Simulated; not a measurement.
**K2BaCuN6O12: Contact hyperfine fields**

Cell: a COD entry whose atoms were relaxed with PBE, the cell held.

Space group Fmmm (No. 69); a = 10.6850, b = 10.7280, c = 11.2190 Å.

```
site  Wyckoff  site symmetry       x       y       z
   K       8f            222  0.7500  0.7500  0.7500
  Ba       4b            mmm  0.5000  0.5000  0.5000
  Cu       4a            mmm  0.0000  0.0000  0.0000
  N5       8g            2mm  0.8085  0.5000  0.5000
  N7       8i            mm2  0.5000  0.5000  0.2071
  N9       8h            m2m  0.5000  0.1912  0.5000
 O11      16n            .m.  0.7486  0.5000  0.5959
 O15      16m            m..  0.5000  0.6002  0.2663
 O19      16o            ..m  0.3993  0.2510  0.5000
```

One atom of each set is listed; the run and its k-mesh use a cell of 22 atoms with edges of 7.76, 7.75, 7.57 Å.

All values are calculated (DFT, PBE+U (U = 4.0 eV on Cu d), plane waves and PAW, scalar-relativistic, collinear spin, 420 eV cutoff, Γ-centred 4×4×4 k-points, Fermi–Dirac smearing 0.02 eV), not measured. Start moments as typed (μB): 1 on each Cu, none on the rest.

B_c = (2μ₀/3)μB(ρ↑ − ρ↓), with the spin density averaged over the Thomson radius around the nucleus, 7.77 T per e/Å³, positive along the up direction of the run. The valence column is what the valence and semicore waves of the PAW files give as listed; the rest comes from solving these waves and the inner shells again in each spin's potential.

Question: Give the site moments and the Fermi-contact fields.

Answer: The cell's net moment is 1.00 μB; the site moments, counted in spheres around the atoms, add up to 0.80 μB, and the difference lies between the spheres. One atom of each set is listed.

```tsv
site	m (μB)	B_c (T)	valence column (T)	rest (T)
K	0.00	0.0	0.0	0.0
Ba	0.01	2.6	2.4	0.1
Cu	0.50	-9.1	3.5	-12.6
N5	0.04	9.0	9.4	-0.4
N7	0.00	-0.2	-0.2	0.0
N9	0.04	9.6	10.1	-0.4
O11	0.02	0.7	1.1	-0.3
O15	0.00	0.0	0.0	0.0
O19	0.01	0.4	0.7	-0.3
```

All moments on Cu are parallel here (one such atom a cell), as the cell imposes; many such compounds order antiparallel, where fields on atoms that lie between magnetic neighbours largely cancel. The magnetic order is the one that the run reached from its start moments, not necessarily the measured one. Semilocal functionals underestimate core polarisation, so for a given moment the contact field on a magnetic ion comes out too small, by up to a factor of two. Orbital and dipolar fields are left out; they are small for half-filled shells and for d³ or d⁸ ions in regular octahedra, but can rival the contact field on other open-shell ions. Fields under about 2 T can be off by more than a tenth.

Time and hardware: the run behind this (22 atoms in its input) took 63 s on 4 threads of Arm Neoverse V1. Command: `dft run input.yaml --threads 4 --pin off --max-ram 8192MiB --backend cpu --events-out ev --progress --plain --runs-dir out`. The host was shared, so the time is rough. The program was a development build.
